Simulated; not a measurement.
# YCuF₂: input and output

The input, for the program (plane waves, PAW):

```yaml
crystal:
  lattice:
    - [0.0, 3.098991, 0.0]
    - [3.35165, -1.549495, 0.0]
    - [2.000895, 0.0, -6.162874]
  atoms:
    - { symbol: F, position: [0.1457, 0.2914, 0.301] }
    - { symbol: F, position: [0.8543, 0.7086, 0.699] }
    - { symbol: "Y", position: [0.0, 0.0, 0.0] }
    - { symbol: Cu, position: [0.5, 0.0, 0.5] }
  symmetry: { tolerance: 0.0003 }
kpoints:
  mp_grid: { grid: [9, 9, 5], shift: [0, 0, 0] }
  band_path:
    path:
      - [0.0, 0.0, 0.0]
      - [0.61812906, -0.30906453, 0.0]
      - [0.38187094, -0.69093547, 0.0]
      - [0.0, -0.5, 0.0]
      - [0.0, 0.0, 0.0]
      - [0.0, -0.5, -0.5]
      - [0.41960902, -0.70980451, -0.5]
      - [0.58039098, -0.29019549, -0.5]
      - [0.0, 0.0, -0.5]
      - [0.0, 0.0, 0.0]
      - [0.5, -0.5, -0.5]
    npoints: 6
magnetization:
  spin_polarized: false
scf:
  occupations: { method: fermi_dirac }
  lower_state_search: "off"
  max_iter: 200
hamiltonian:
  pseudopotentials: { kind: paw }
  xc: pbe
basis:
  ecutwfc: 420
  fft_grid_basis: typed
output:
  forces: true
  stress: true
  eigenvalues: true
  bader: true
  populations: true
  elf: true
  write_potential: true
  volumetric_format: npy
  dos:
    e_range: [-12, 8]
    de: 0.05
    projected: { site_lists: { Cu: [Cu], F: [F], "Y": ["Y"] } }
checkpoint:
  read: saved_state
```

The saved state is an earlier solution for the same cell, perhaps on another mesh. 

Output (shortened):

```
SCF iter   1: F=—  Δρ=3.38e-3  dr2=1.66e-2
SCF iter   2: F=—  Δρ=1.42e-3  dr2=2.06e-3
SCF iter   3: F=—  Δρ=1.87e-3  dr2=1.31e-3
SCF iter   4: F=—  Δρ=1.17e-3  dr2=6.26e-4
SCF iter   5: F=—  Δρ=4.28e-4  dr2=9.33e-5
SCF iter   6: F=—  Δρ=9.98e-5  dr2=5.28e-6
SCF iter   7: F=-12090.3404 eV  Δρ=1.41e-5  dr2=8.68e-8
Free energy (F): -12090.3404 eV
Harris-Foulkes:  -12090.3404 eV  (|F-HF|=8.73e-8)
Internal energy: -12090.2547 eV  (E = F + TS)
E sigma→0 (E₀):  -12090.2975 eV
Entropy (-TS):   -0.0857 eV (-21.426 meV/atom)
Fermi energy:    10.3445 eV
--- Per-component energies (eV) ---
  E_band       = -627.8209
  E_kinetic    = 1018.9975
  E_local      = -7703.9718  (includes V_loc(G=0)·N_el)
  E_nonlocal   = 607.3025
  E_hartree    = 3316.2618
  E_xc         = -419.5864
  E_vxc        = -515.3126  (∫ρ·V_xc dr)
  E_paw        = -4905.4960  (= ΣΔE_a)
  E_vpaw       = -667.3348  (= ΣTr[D̂ρ^β])
  E_aug_tail   = 0.0044  (compensation charges beyond the density's cutoff)
  E_ewald      = -4003.7666
  E_smearing   = -0.0857  (= −TS)
--- Forces (eV/Å), atoms counted from 1 ---
  atom   1  F      0.1434     0.0000     0.8836
  atom   2  F     -0.1434     0.0000    -0.8836
  atom   3  Y      0.0000     0.0000     0.0000
  atom   4  Cu     0.0000     0.0000     0.0000
--- Stress (GPa, compression-positive) ---
       -5.1492       0.0000       2.6159
        0.0000      14.5014       0.0000
        2.6159       0.0000       2.4015
  P = ⅓ Tr σ = 3.9179 GPa (39.179 kbar)
--- Löwdin populations: 4 sites ---
  site symbol       q [e]
     0      F      7.5460
     1      F      7.5460
     2      Y     10.4421
     3     Cu     18.3455
  spilling = 0.0027 (of n_electrons = 44.0000)
--- Bader charges: 4 sites ---
  site symbol  charge [e]  shift [e]
     0      F     -0.8619     0.0010
     1      F     -0.8619     0.0010
     2      Y      1.0405     0.0000
     3     Cu      0.6833     0.0021
```

Origin: a known structure type with other elements, at an estimated volume, so it need not be a known compound. Caveats: many states at the Fermi level without spin polarisation, so a magnetic state may lie lower.

The run behind this (4 atoms in its input) needed 33 s (wall time) on one thread (processor not recorded). The program was a development build.
